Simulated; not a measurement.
Crystal: Ga, diamond type, 2 atoms in the cell.

The calculation used r²SCAN, all-electron LAPW, point nucleus.

k-mesh 10×10×10 Γ-centred; Fermi–Dirac smearing of 0.1 eV; no spin polarisation.

Problem. What equilibrium volume, lattice constant and bulk modulus does this give?

Solution. V₀ = 24.085 Å³/atom (a₀ = 5.776 Å), B₀ = 43.9 GPa, B₀′ = 4.60. The points behind the fit:

```
V (Å³/atom)   a (Å)  E − E(min) (meV/atom)  P (GPa)
     23.397  5.7202                   2.82     1.36
     24.159  5.7817                   0.00    -0.13
     24.922  5.8420                   3.71    -1.39
     25.685  5.9010                  12.90    -2.44
     26.448  5.9588                  26.67    -3.31
```

This cubic structure is a model: it isn't the usual form of the substance at ambient conditions, and such phases are metastable or hypothetical.
